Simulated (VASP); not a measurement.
The system is Nb2SnSe.

```
Nb Sn Se
1.0
     3.34684    0.01776    0.01068
     0.01776    3.42416   -0.02018
     0.04412   -0.08340   13.77086
Nb Sn Se
4 2 2
Cartesian
  1.7597 3.2684 9.5168
  1.6531 3.1775 13.1003
  3.1654 1.8088 0.6299
  3.3620 1.7612 4.3541
  0.0551 1.6287 11.5960
  1.7284 0.0538 2.2333
  0.2140 1.5589 8.2628
  1.9140 3.3583 5.3479
```

The cell was built by a generator and needn't be a form met in nature.

```yaml
Program: VASP 6.6.1
Task: relaxation of cell and atoms
Functional: PBE
Potentials_or_basis: VASP PAW PBE potentials, release 64 (Nb_sv, Sn_d, Se)
Cutoff: 520 eV
k_mesh: 7 × 7 × 2
Occupations: gaussian, width 0.15 eV
Spin: no spin polarisation
```

At the start: pressure 7.1 GPa; volume 19.73 Å³/atom.

Q: Where does the relaxation end?

A: Over 80 steps the energy falls by 318.5 meV/atom and the volume is 21.17 Å³/atom (+7.3 %); space group Pm (No. 6, to 0.05 Å).

Step by step:
```
step  energy change (eV)  largest force (eV/Å)  pressure (GPa)  volume (Å³)
   1              0.0000                3.6700            7.12       157.80
   3             -1.9257                0.8680           -7.58       174.07
   5             -2.0355                1.2639           -4.94       170.29
   7             -2.4043                0.4793            1.64       159.50
   9             -2.4517                0.2401           -0.12       161.24
  11             -2.4594                0.0990            0.27       160.90
  13             -2.4616                0.0654           -0.27       161.67
  15             -2.4637                0.0769            0.01       161.35
  17             -2.4638                0.0795            0.17       161.27
  19             -2.4649                0.0636           -0.09       161.70
  21             -2.4661                0.0410            0.10       161.52
  23             -2.4668                0.0562           -0.05       161.86
  25             -2.4674                0.0611           -0.22       162.21
  27             -2.4693                0.0751            0.03       162.37
  29             -2.4707                0.0682            0.06       162.68
  31             -2.4770                0.1125           -0.37       165.00
  33             -2.4805                0.1403           -0.12       165.26
  35             -2.4824                0.1570            0.09       165.47
  37             -2.4840                0.1536            0.15       165.76
  39             -2.4871                0.1252            0.03       166.61
  41             -2.4910                0.0771           -0.09       166.94
  43             -2.4916                0.0878           -0.14       167.07
  45             -2.4942                0.1010            0.35       166.59
  47             -2.4983                0.0905            0.05       167.18
  49             -2.5023                0.1627           -0.38       168.08
  51             -2.5082                0.2241           -0.30       168.36
  53             -2.5188                0.1593            0.44       167.59
  55             -2.5243                0.1252            0.47       167.72
  57             -2.5291                0.1164           -0.07       168.59
  59             -2.5350                0.1218           -0.12       168.85
  61             -2.5389                0.0764            0.59       168.07
  63             -2.5403                0.0664            0.38       168.37
  65             -2.5425                0.0671           -0.06       169.07
  67             -2.5426                0.0736           -0.14       169.15
  69             -2.5443                0.0641           -0.08       169.20
  71             -2.5452                0.0473            0.29       168.77
  73             -2.5462                0.0470            0.17       168.99
  75             -2.5466                0.0569            0.00       169.25
  77             -2.5475                0.0378           -0.06       169.40
  79             -2.5476                0.0316           -0.15       169.46
  80             -2.5479                0.0251           -0.03       169.33
```

Final structure:
```
CELL_PARAMETERS angstrom
3.38082 0.00343 0.20802
-0.00064 3.45489 0.00271
0.87095 0.02539 14.55034
ATOMIC_POSITIONS crystal
Nb 0.45590 0.99401 0.70120
Nb 0.52214 0.99157 0.95115
Nb 0.98762 0.48997 0.04888
Nb 0.06426 0.48870 0.29953
Sn 0.06824 0.49314 0.84030
Sn 0.44174 0.98858 0.15958
Se 0.00088 0.49505 0.61422
Se 0.51911 0.98783 0.38614
```

Time and hardware: the PBE cell relaxation behind this (8 atoms in its input) needed 46 min of wall time on 4 MPI ranks of Intel Xeon 6975P-C (Granite Rapids). Launch command: `mpirun -np 4 vasp_std > vasp.out`. The host was shared with other jobs.
